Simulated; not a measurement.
Computed with DFT PBE, scalar-relativistic, plane waves, PAW. All cells share a 420 eV cutoff and Γ-centred k meshes spaced at most about 0.3 Å⁻¹ (about 0.25 or finer for metals, 2π included). No spin polarisation.

These are static total energies at zero pressure.

Two forms of BeB were relaxed alike.

1.

```cif
data_structure
_symmetry_space_group_name_H-M 'P6/mmm'
_symmetry_Int_Tables_number 191
_cell_length_a 1.9614
_cell_length_b 1.9614
_cell_length_c 5.0695
_cell_angle_alpha 90.000
_cell_angle_beta 90.000
_cell_angle_gamma 120.000
_cell_volume 16.89
loop_
_atom_site_label
_atom_site_type_symbol
_atom_site_symmetry_multiplicity
_atom_site_Wyckoff_symbol
_atom_site_fract_x
_atom_site_fract_y
_atom_site_fract_z
_atom_site_occupancy
Be1 Be 1 b 0.00000 0.00000 0.50000 1
B1 B 1 a 0.00000 0.00000 0.00000 1
```

2.

```cif
data_structure
_symmetry_space_group_name_H-M 'P-6m2'
_symmetry_Int_Tables_number 187
_cell_length_a 3.1184
_cell_length_b 3.1184
_cell_length_c 1.8278
_cell_angle_alpha 90.000
_cell_angle_beta 90.000
_cell_angle_gamma 120.000
_cell_volume 15.39
loop_
_atom_site_label
_atom_site_type_symbol
_atom_site_symmetry_multiplicity
_atom_site_Wyckoff_symbol
_atom_site_fract_x
_atom_site_fract_y
_atom_site_fract_z
_atom_site_occupancy
Be1 Be 1 b 0.00000 0.00000 0.50000 1
B1 B 1 c 0.33333 0.66667 0.00000 1
```

Task: Which would you expect to be lower, and how large is the difference?

Result: Cell 2 is lower, by 0.89 eV/atom. Cell 1 has space group P6/mmm (No. 191), 8.4 Å³/atom and no gap on its mesh; cell 2 has space group P-6m2 (No. 187), 7.7 Å³/atom and no gap. Counting B atoms around Be (those within 1.25 times the shortest such distance or 1.15 times the sum of covalent radii; the shortest distance is added where it is long for a bond), cell 1 has Be 2 from 2.5 Å and cell 2 has Be 6. Cell 1 holds B–B nets (shortest 1.96 Å); cell 2 holds B–B chains (shortest 1.83 Å). The denser one is the lower, and pressure would at first widen the difference. Even the lower one lies +0.17 eV/atom against the reference forms of the elements (uncorrected), so neither is stable at this level. In cell 1, Be has 6 Be at 1.96 Å; around B lie 6 B at 1.96 Å. In cell 2, Be has 2 Be at 1.83 Å and 6 B at 2.02 Å; around B lie 2 B at 1.83 Å and 6 Be at 2.02 Å. Origin: cell 1, invented; cell 2, invented, then shaken at random and relaxed again.

No dispersion correction is applied, so the spacing and binding between layers, chains or molecules are poorly described (P6/mmm), and this can change margins and order among such cells. Cells relaxed within their symmetry can be saddle points.
